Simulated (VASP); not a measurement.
# CoO: energy and pressure at two fixed cells

CoO, R3m (no. 160), 2 atoms in the cell. PW86R exchange with PBE correlation; PAW potentials Co, O (PBE set).

The cell is changed on purpose: last atom moved by 0.05 Å along a1+a2+a3.

Second cell: the displaced cell, volume scaled by 1.03.

## Input

INCAR:
```
SYSTEM = CoO
ADDGRID = .TRUE.
ALGO = Normal
EDIFF = 1E-7
ENCUT = 1200
GGA = ML
GGA_COMPAT = .FALSE.
ISIF = 2
ISMEAR = 0
ISPIN = 2
KPAR = 4
LASPH = .TRUE.
LCHARG = .FALSE.
LMAXMIX = 4
LORBIT = 11
LREAL = .FALSE.
LWAVE = .FALSE.
MAGMOM = 2 0
NBANDS = 18
NELM = 150
PREC = Accurate
SIGMA = 0.02
```

KPOINTS:
```
Automatic mesh
0
Gamma
  12 12 12
  0 0 0
```

POSCAR.step1:
```
CoO
1.0
    0.0000000000      2.1526053330      2.1526053330
    2.1526053330      0.0000000000      2.1526053330
    2.1526053330      2.1526053330      0.0000000000
Co O
1 1
Direct
    0.0000000000      0.0000000000      0.0000000000
    0.5067716400      0.5067716400      0.5067716400
```

POSCAR.step2:
```
CoO
1.0
    0.0000000000      2.1315000000      2.1315000000
    2.1315000000      0.0000000000      2.1315000000
    2.1315000000      2.1315000000      0.0000000000
Co O
1 1
Direct
    0.0000000000      0.0000000000      0.0000000000
    0.5067716400      0.5067716400      0.5067716400
```

Commands (each step's output is kept before the next begins):
```
cat potpaw_PBE.64/Co/POTCAR potpaw_PBE.64/O/POTCAR > POTCAR
cp POSCAR.step1 POSCAR
mpirun -np 4 vasp_std > vasp.out
rm WAVECAR CHG
cp POSCAR.step2 POSCAR
mpirun -np 4 vasp_std > vasp.out
```

## Result

- Energy of the cell in POSCAR.step1 less that of the cell in POSCAR.step2 (eV/atom): -0.0027
- Pressure on the cell in POSCAR.step2 (GPa): 3.0
- Gap of the cell in POSCAR.step2 on the mesh (eV): 0.00
- Moment (μB/cell): 2.59

POSCAR.step1 is the displaced cell, volume scaled by 1.03; POSCAR.step2 is the given cell with its last atom moved by 0.05 A along a1+a2+a3, and the other values belong to it.

Limits: Only one ferromagnetic start was run, so another order may lie lower, and runs that end with different moments don't compare functionals or settings alone; semilocal functionals, and a ferromagnetic order set by the start, often leave transition-metal compounds without the gap that they have; one atom is displaced by 0.05 Å on purpose; pressure, forces and gap belong to that cell (POSCAR.step2), and the energy difference is that of POSCAR.step1 less this one.

VASP 6.6.1 took 651 s on 4 cores (AMD EPYC 9R45 (Zen 5)), a shared host.
